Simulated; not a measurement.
## Property card for Ca3SiN2

Computed with DFT PBE, scalar-relativistic, plane waves, PAW.

Plane waves to 420 eV, a k mesh through Γ of 12×12×12 on the computed 6-atom cell and Gaussian smearing (0.10 eV); no spin polarisation.

The structure is relaxed at this level of theory with its symmetry kept, and needn't be the ground state of this composition.

```cif
data_structure
_symmetry_space_group_name_H-M 'I4/mmm'
_symmetry_Int_Tables_number 139
_cell_length_a 4.1405
_cell_length_b 4.1405
_cell_length_c 17.1310
_cell_angle_alpha 90.000
_cell_angle_beta 90.000
_cell_angle_gamma 90.000
_cell_volume 293.69
loop_
_atom_site_label
_atom_site_type_symbol
_atom_site_symmetry_multiplicity
_atom_site_Wyckoff_symbol
_atom_site_fract_x
_atom_site_fract_y
_atom_site_fract_z
_atom_site_occupancy
Ca1 Ca 4 e 0.00000 0.00000 0.31285 1
Ca2 Ca 2 a 0.00000 0.00000 0.00000 1
Si1 Si 2 b 0.50000 0.50000 0.00000 1
N1 N 4 d 0.50000 0.00000 0.25000 1
```

Problem. Formation energy from the elements' standard states (uncorrected)?

Solution. +0.184 eV/atom.

Problem. Kohn–Sham band gap?

Solution. none (metal).

Problem. Density of states at the Fermi level?

Solution. 5.2 states/eV per cell.

Problem. Orbital (Löwdin) character within 0.5 eV of the Fermi level?

Solution. N 2p 54 %, Si 3p 35 %, unprojected 8 %.

Problem. Bader charge by site (e)?

Solution. Ca (2 in the cell) 1.40, Ca (1 in the cell) 1.31, Si (1 in the cell) -1.67, N (2 in the cell) -1.22.

Spin polarisation was left out, and a magnetic state may lie lower.

Another cell of Ca3SiN2 relaxed alike, in P6/mmm, lies 0.48 eV/atom lower, so this cell isn't the stable form at this level.

The cell was found from a structure generator's guess, not taken from experiment. Löwdin shares on free-atom orbitals overweight diffuse shells.

Run times: 3 of the runs behind this (inputs of 6 atoms) took 37 s to 14 min of wall time each, on one thread of AMD EPYC (Zen 3). Launch command: `dft run input.yaml --threads 1 --pin off --max-ram 2560MiB --backend cpu --events-out ev --progress --plain --runs-dir out`. The hosts were shared with other jobs. The program was a development build.
